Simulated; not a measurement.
What relativity does to HgSe

```
Hg Se
1.0
     0.00000    2.89738    2.89738
     2.89738    0.00000    2.89738
     2.89738    2.89738    0.00000
Hg Se
1 1
Direct
  0.00000 0.00000 0.00000
  0.50000 0.50000 0.50000
```

The cell comes from a relaxation on PAW files under the same functional, begun from a database entry that needn't be the ground state.

All-electron LAPW under PBE, with a Γ-centred 12×12×12 k mesh, Fermi–Dirac smearing of 0.05 eV, no spin polarisation. The basis error target is 0.5 meV/atom. The same cell is solved at each level of relativity (Schrödinger's equation, the scalar-relativistic one, Dirac's), and each level may then relax the cell.

The elements are taken as Hg alpha-Hg, Se trigonal Se, each relaxed on PAW files under the same functional and computed by the same method as the compound; zero-point and thermal terms are left out. PBE lacks dispersion, which leaves layered or molecular solids underbound, be they references or the compound itself. Formation energies keep the scalar-relativistic cells of compound and elements, so at the other levels neither side is at rest.

```tsv
level	P at the cell (GPa)	gap (eV)	ΔE(formation) at the fixed cells (eV/atom)	relaxed V (Å³/atom)
scalar-relativistic	-0.02	0.00	-0.060	24.32
non-relativistic	?	0.27	-0.654	26.24
with spin–orbit coupling	?	0.00	-0.071	24.12
```

Problem. What belongs in the row "with spin–orbit coupling", column "P at the cell (GPa)"?

Solution. -0.49.

Problem. Give the missing entry: row "non-relativistic", column "P at the cell (GPa)".

Solution. 5.12.

Problem. Does scalar relativity shrink or swell this crystal?

Solution. It shrinks it by 7.3 % in volume against the non-relativistic cell.

Problem. How do the Löwdin populations move when relativity is switched off?

Solution. Hg 6s 1.12 → 0.74, Hg 5d 9.94 → 9.98, Se 4s 1.96 → 1.91, Se 4p 4.81 → 5.20 electrons an atom. The projections hold only the shells that the free atoms fill, so charge of other character is partly counted to these shells and partly left out.

Cost: 6 timed runs behind this (inputs of 2 atoms) took 31 s to 13 min of wall time each (median 74 s), on one thread of Arm Neoverse V1. Launch command: `dft run input.yaml --threads 1 --pin off --max-ram 2048MiB --backend cpu --events-out ev --progress --plain --runs-dir out`. The hosts were shared, and the program was a development build.
